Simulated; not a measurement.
6 guesses for TmH2W and where they end

Theory: DFT PBE, scalar-relativistic, plane waves, PAW, and for the lanthanide a 4f-in-core norm-conserving potential. All cells share a 690 eV cutoff and Γ-centred k meshes spaced at most about 0.3 Å⁻¹ (about 0.25 or finer for metals, 2π included). No spin polarisation in the final relaxations.

Each guess was relaxed in cell and atoms at zero pressure, within the symmetry of its start. Temperature and zero-point effects are left out. Coordination counts H atoms around Tm and W (those within 1.25 times the shortest such distance or 1.15 times the sum of covalent radii, 1.27 where that leaves under three; the shortest distance is added where it exceeds 1.18 times the sum of covalent radii).

| guess | made from | start group | V start (Å³/atom) | end group | V end (Å³/atom) | coordination at the end | gap on mesh (eV) | E over the lowest end (meV/atom) |
| --- | --- | --- | --- | --- | --- | --- | --- | --- |
| 1 | NbInS2 type | P-6m2 | 13.5 | P-6m2 | 11.8 | Tm 2, W 6 | 0 | 80 |
| 2 | random cell | P6/mmm | 16.7 | P6/mmm | 14.4 | Tm 2, W 2 | 0 | 626 |
| 3 | TaInS2 type | P-6m2 | 13.3 | P-6m2 | 12.1 | Tm 6, W 2 | 0 | 0 |
| 4 | ZnCu2Ni type | P4/mmm | 13.6 | P4/mmm | 11.6 | Tm 8, W 8 | 0 | 504 |
| 5 | HfInPd2 type | P4/mmm | 14.1 | ? | ? | ? | ? | ? |
| 6 | random cell | P6/mmm | 14.9 | P6/mmm | 13.3 | Tm 12 from 3.5 Å, W 6 | 0 | 371 |

Guess 5 as it starts:

```cif
data_structure
_symmetry_space_group_name_H-M 'P4/mmm'
_symmetry_Int_Tables_number 123
_cell_length_a 3.0919
_cell_length_b 3.0919
_cell_length_c 5.9123
_cell_angle_alpha 90.000
_cell_angle_beta 90.000
_cell_angle_gamma 90.000
_cell_volume 56.52
loop_
_atom_site_label
_atom_site_type_symbol
_atom_site_symmetry_multiplicity
_atom_site_Wyckoff_symbol
_atom_site_fract_x
_atom_site_fract_y
_atom_site_fract_z
_atom_site_occupancy
Tm1 Tm 1 a 0.00000 0.00000 0.00000 1
H1 H 2 h 0.50000 0.50000 0.22607 1
W1 W 1 b 0.00000 0.00000 0.50000 1
```

Task: Fill in the missing row: what does this guess relax into, and where does it rank?

Result: It ends in space group P4/mmm (No. 123), with a = 2.824 Å, c = 5.803 Å, 11.6 Å³/atom and no gap. It lies 0.57 eV/atom over the lowest end, above guess 4 and below guess 2. Counting H atoms around Tm and W, this end has Tm 8, W 8 and the lowest (guess 3) has Tm 6, W 2.

```cif
data_structure
_symmetry_space_group_name_H-M 'P 1'
_symmetry_Int_Tables_number 1
_cell_length_a 2.8238
_cell_length_b 2.8238
_cell_length_c 5.8030
_cell_angle_alpha 90.000
_cell_angle_beta 90.000
_cell_angle_gamma 90.000
_cell_volume 46.27
loop_
_atom_site_label
_atom_site_type_symbol
_atom_site_fract_x
_atom_site_fract_y
_atom_site_fract_z
_atom_site_occupancy
Tm1 Tm 0.00000 0.00000 0.00000 1
H1 H 0.50000 0.50000 0.22100 1
H2 H 0.50000 0.50000 0.77900 1
W1 W 0.00000 0.00000 0.50000 1
```

Energies over the elements count from the elements' standard structures at the same level (H₂ as a molecule), with no fitted energy shifts.

Task: Is the lowest end bound against the elements?

Result: No: its formation energy is +0.18 eV/atom. It can't be a ground state, since the elements alone are lower.

These runs have no spin–orbit coupling, which can matter for W. With hydrogen, zero-point motion can shift formation energies by some tens of meV/atom. Cells relaxed within their symmetry can be saddle points. A lower structure may well exist outside this small set. Some types were kept out of the candidates beforehand, so the set may lack a known form.

The lanthanide is trivalent by construction, without f bands, f moments or other valences. The reference runs of the other elements, and any phases without the lanthanide, used 420 eV, which shifts energies against them by under 10 meV/atom. The lanthanide's reference is the lowest of its hcp, dhcp and fcc cells.

Timing: 6 of the runs behind this (PBE cell relaxation; inputs of 4 atoms) needed 3.2 to 7.7 min of wall time each (median 4.3 min), on one thread of AMD EPYC (Zen 3). Launch command: `dft run input.yaml --threads 1 --pin off --max-ram 2560MiB --backend cpu --events-out ev --progress --plain --runs-dir out`. The hosts were shared, so the times are rough. The program was a development build.
